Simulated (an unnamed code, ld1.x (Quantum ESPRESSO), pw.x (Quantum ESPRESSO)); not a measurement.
# What a changed setting does to a pw.x run (fcc Au)

Potential: PAW, ld1.x (Quantum ESPRESSO) 7.5, PBE; core [Kr] 4d10 4f14, reference 5s2 5p6 5d10 6s1 6p0; waves: 5s (bound): rcut 1.20, rcutus 1.35 bohr; 6s (bound): rcut 1.20, rcutus 1.35 bohr; 5p (bound): rcut 1.70, rcutus 2.35 bohr; 6p (bound, empty): rcut 1.70, rcutus 2.35 bohr; 5d (bound): rcut 1.85, rcutus 2.35 bohr; 5d channel at -0.05 Ry: rcut 1.85, rcutus 2.35 bohr; local part: all-electron potential smoothed inside 1.75 bohr (lloc = -2); core correction: Bessel-smoothed model core, default radius (core density twice the valence density); augmentation: PSQ, inside the norm-conserving radii.

The reference run (k-mesh 14³, cutoffs 70/560 Ry, Fermi–Dirac 0.01 Ry, mixing_beta 0.4, conv_thr 1e-9, no spin) gives 0.01 GPa at 18.157 Å³/atom, where all-electron LAPW gives -1.41 GPa. This run, with its own iteration cap, changes conv_thr to 1e-12.

```
&control
  calculation='scf', prefix='x', pseudo_dir='./', outdir='./tmp', tstress=.true., disk_io='none'
/
&system
  ibrav=0, nat=1, ntyp=1, ecutwfc=70, ecutrho=560, nbnd=18,
  occupations='smearing', smearing='fd', degauss=0.01
/
&electrons
  conv_thr=1e-12, mixing_beta=0.4, electron_maxstep=50
/
ATOMIC_SPECIES
Au 1.0 Au.UPF
CELL_PARAMETERS angstrom
  0.00000000 2.08611398 2.08611398
  2.08611398 0.00000000 2.08611398
  2.08611398 2.08611398 0.00000000
ATOMIC_POSITIONS crystal
Au 0.0000 0.0000 0.0000
K_POINTS automatic
14 14 14 0 0 0
```

```bash
pw.x < Au.scf.in > Au.scf.out
```

**Question.** How does the run end?

**Answer.** It converges in 11 iterations; the free energy moves by +0.0 meV/atom and the pressure by -0.01 GPa. The result is that of the reference run.

```
Message from routine setup:
     using ibrav=0 with symmetry is DISCOURAGED, use correct ibrav instead
     lattice parameter (alat)  =       5.5751  a.u.
     unit-cell volume          =     122.5295 (a.u.)^3
     number of electrons       =        19.00
     number of Kohn-Sham states=           18
     kinetic-energy cutoff     =      70.0000  Ry
     charge density cutoff     =     560.0000  Ry
     scf convergence threshold =      1.0E-12
     Exchange-correlation= SLA  PW   PBX  PBC
     number of k points=   104  Fermi-Dirac smearing, width (Ry)=  0.0100
     iteration #  1     ecut=    70.00 Ry     beta= 0.40
     total energy              =    -962.66363488 Ry
     estimated scf accuracy    <       0.05846771 Ry
     iteration #  2     ecut=    70.00 Ry     beta= 0.40
     total energy              =    -962.67385689 Ry
     estimated scf accuracy    <       0.00213401 Ry
     iteration #  3     ecut=    70.00 Ry     beta= 0.40
     total energy              =    -962.67401047 Ry
     estimated scf accuracy    <       0.00086544 Ry
     [... 5 iterations left out ...]
     iteration #  9     ecut=    70.00 Ry     beta= 0.40
     total energy              =    -962.67404136 Ry
     estimated scf accuracy    <          3.0E-11 Ry
     iteration # 10     ecut=    70.00 Ry     beta= 0.40
     total energy              =    -962.67404136 Ry
     estimated scf accuracy    <          1.2E-11 Ry
     iteration # 11     ecut=    70.00 Ry     beta= 0.40
     the Fermi energy is    18.8176 ev
!    total energy              =    -962.67404136 Ry
     estimated scf accuracy    <          1.3E-14 Ry
     smearing contrib. (-TS)   =      -0.00147155 Ry
     The total energy is F=E-TS. E is the sum of the following terms:
     one-electron contribution =     -82.43474685 Ry
     hartree contribution      =      56.29539688 Ry
     xc contribution           =    -181.49658009 Ry
     ewald contribution        =    -209.92616938 Ry
     one-center paw contrib.   =    -545.11047037 Ry
     convergence has been achieved in  11 iterations
          total   stress  (Ry/bohr**3)                   (kbar)     P=       -0.08
     Message from routine punch:
     Nothing written, as per user request (disk_io='none')
```

The run took about 32 s on one core of a shared host (Intel(R) Xeon(R) Platinum 8488C, 192 threads, 744 GiB, load 44).
